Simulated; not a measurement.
KLaSe2, ordered on the rocksalt lattice (R-3m) with 4 atoms a cell, relaxed with r2SCAN: space group R-3m (No. 166), trigonal; conventional cell a = 4.439 Å, c = 22.816 Å, 32.44 Å³ an atom. K is surrounded by 6 Se at 3.36 Å; La is surrounded by 6 Se at 3.03 Å; Se is surrounded by 3 La at 3.03 Å and 3 K at 3.36 Å. The primitive cell holds 4 atoms in 129.78 Å³. Values at 0 K without nuclear motion; spin polarisation is off, and the phase may be a hypothetical one.

Computed values: PBE gives a gap of 2.29 eV and PBE0 (25 % exact exchange) 3.72 eV; one over PBE's mean ε∞ is 0.191. HSE06 (4×4×4) gives a least gap of 3.03 eV and a least direct gap of 3.45 eV.

(1) What is the density?

(2) Taking the gap as linear in the share of unscreened exchange, estimate the gap of the hybrid whose share is 1/ε∞.

(3) At what wavelength does absorption set in by HSE06, excitons left aside?

## Answers

(1) The cell holds 1 K, 1 La, 2 Se: M = 1×39.098 + 1×138.905 + 2×78.971 = 335.94 u in V = 129.78 Å³. ρ = 1.66054 × M/V = 1.66054 × 335.94/129.78 = 4.298 g/cm³, for the static r2SCAN lattice.

(2) The slope is (3.72 − 2.29)/0.25 = 5.72 eV per unit share, so E_g ≈ 2.29 + 5.72 × 0.191 = 3.38 eV. The run with that share gives 3.37 eV (4×4×4 mesh), -0.02 eV from the straight line.

(3) λ = 1239.84 eV nm/E: 409 nm for the least gap, where it needs phonons and is weak, and 359 nm for direct transitions.

The runs are scalar-relativistic, without spin-orbit coupling.

Run times: 8 timed runs behind this (inputs of 4 atoms) needed 9.2 s to 9.1 min of wall time each (median 3.2 min), on 2 threads of Arm Neoverse N1. Of these: PBE band structure, 13 s; PBE relaxation, 55 s; r2SCAN relaxation, 66 s; HSE06 single point, 6.1 min; PBE0 single point, 6.6 min. Each time covers all that its run computed. The hosts were shared with other jobs. The program was a development build.
